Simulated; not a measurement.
input.yaml

```yaml
crystal:
  lattice:
    - [2.8145824327, 0.0, 0.0]
    - [-1.4072912163, 2.4374998878, 0.0]
    - [0.0, 0.0, 9.0536519367]
  atoms:
    - { symbol: Re, position: [1.0, 0.0, 1.0] }
    - { symbol: Re, position: [1.0, 0.0, 0.5] }
    - { symbol: Re, position: [0.3333333333, 0.6666666667, 0.25] }
    - { symbol: Re, position: [0.6666666667, 0.3333333333, 0.75] }
hamiltonian:
  xc: blyp
  pseudopotentials:
    kind: paw
    paw:
      Re: "pseudopotentials/Re.paw"
basis:
  ecutwfc: 420
  fft_grid_basis: typed
kpoints:
  mp_grid: { grid: [14, 14, 4], shift: [0, 0, 0] }
magnetization:
  spin_polarized: false
scf:
  occupations: { method: fermi_dirac, width: 0.1 }
  lower_state_search: "off"
output:
  stress: true
```

and its output:

```
Engine: dft, aarch64-unknown-linux-gnu
Pseudopotentials: kind: paw
Pseudopotential: Re, paw, valence charge 15, recommended cutoff 420 eV (normal) 
Functional definition: BLYP
  parameter beta = 0.0042
  parameter a = 0.04918
  parameter b = 0.132
  parameter c = 0.2533
  parameter d = 0.349
  exchange = b88_x(beta = beta)
  correlation = lyp_c(a = a, b = b, c = c, d = d)
Crystal: 4 atoms, lattice volume = 62.113 Å³
Basis set: ecut = 420 eV, 1231 PW (Γ), exchange–correlation on 40×40×128 points (8 copies of the dense FFT grid, shifted against one another)
Bands: 36, of which v1, the nominal top of the filled ones, is band 30 counted from 1 (29 counted from 0)
Symmetry: 24 space group operations
Space group: P63/mmc (ITA 194), of the structure as read, at distance tolerance 4.0e-5 Å
k-points: 72 of 784
Non-local potential: Re, projectors of the file, l = 0: 3, l = 1: 2, l = 2: 2, l = 3: 1
PAW form: soft (Blöchl's): semilocal exchange-correlation on the pseudo side does not see the compensation charge
PAW frozen core: Re, regenerated for the run's functional, and the local potential with it (the file was generated under x = pbe(κ = 0.804, μ = 0.2195149727645171), c = pbe(β = 0.06672455060314922))
PAW one-centre angular grid: Re, 590 points (default); XC on 64 Gauss nodes
Initial density: superposition of atomic densities (neutral atoms: chi_scale 0, normalization atom), corrected by the library's trained network
Initial wavefunctions: pseudopotential atomic-orbital guess
Functional: x = b88, c = lyp
SCF iter   1: F=—  HF=-43570.236778 eV  |F-HF|=—  |Δ(HF+E_count)|=         —  Δρ=1.63e-2  dr2=1.54e-1  ethr=1.77e-3  ⟨swp⟩=4.9  Hψ=8579  notcnv=0
SCF iter   2: F=—  HF=-43570.211368 eV  |F-HF|=—  |Δ(HF+E_count)|=   2.54e-2  Δρ=9.15e-3  dr2=4.59e-2  ethr=2.57e-4  ⟨swp⟩=1.0  Hψ=3170  notcnv=0  defer=1
SCF iter   3: F=—  HF=-43570.202208 eV  |F-HF|=—  |Δ(HF+E_count)|=   9.16e-3  Δρ=1.26e-3  dr2=5.77e-4  ethr=7.64e-5  ⟨swp⟩=2.0  Hψ=3953  notcnv=0  defer=2
SCF iter   4: F=—  HF=-43570.202328 eV  |F-HF|=—  |Δ(HF+E_count)|=   1.20e-4  Δρ=2.00e-4  dr2=1.91e-5  ethr=9.62e-7  ⟨swp⟩=2.3  Hψ=3686  notcnv=0  defer=2
SCF iter   5: F=—  HF=-43570.202345 eV  |F-HF|=—  |Δ(HF+E_count)|=   1.75e-5  Δρ=6.35e-5  dr2=1.74e-6  ethr=3.18e-8  ⟨swp⟩=2.1  Hψ=3527  notcnv=0  defer=2
SCF iter   6: F=-43570.202346 eV  HF=-43570.202346 eV  |F-HF|=2.50e-8  |Δ(HF+E_count)|=   1.10e-6  Δρ=9.93e-6  dr2=3.98e-8  ethr=1.67e-10  ⟨swp⟩=3.0  Hψ=9857  notcnv=0
SCF 1 converged in 6 iterations: F = -43570.202346 eV  dr2 = 3.98e-8
SCF converged after 6 iterations
Free energy (F): -43570.202346 eV
Harris-Foulkes:  -43570.202346 eV  (|F-HF|=2.50e-8)
Internal energy: -43570.096701 eV  (E = F + TS)
E sigma→0 (E₀):  -43570.149524 eV
Entropy (-TS):   -0.105645 eV (-26.411 meV/atom)
Fermi energy:    23.152879 eV
--- Per-component energies (eV) ---
  E_band       = -337.103838
  E_kinetic    = 2158.249527
  E_local      = -3224.432736  (includes V_loc(G=0)·N_el)
  E_nonlocal   = 196.499008
  E_hartree    = 1147.526011
  E_xc         = -1594.356911
  E_vxc        = -1189.426981  (∫ρ·V_xc dr)
  E_paw        = -34752.899888  (= ΣΔE_a)
  E_vpaw       = -573.050787  (= ΣTr[D̂ρ^β])
  E_aug_tail   = -0.000298  (compensation charges beyond the density's cutoff)
  E_ewald      = -7501.348529
  E_core_change = 0.667115  (= ΣΔE_core)
  E_smearing   = -0.105645  (= −TS)
  E_closure    = 0.000000  (closes the sum)
  Σ components = -43570.202346   (vs F -43570.202346, Δ=0.00e0)
--- Stress (GPa, compression-positive) ---
        0.074159       0.000000       0.000000
        0.000000       0.074159      -0.000000
        0.000000      -0.000000      -0.034503
  P = ⅓ Tr σ = 0.0379 GPa (0.379 kbar)
```

Timing: the BLYP equation of state behind this (4 atoms in its input) took 3.6 s (wall time) on 2 threads of Arm Neoverse V1. The host was shared with other jobs. The program was a development build.
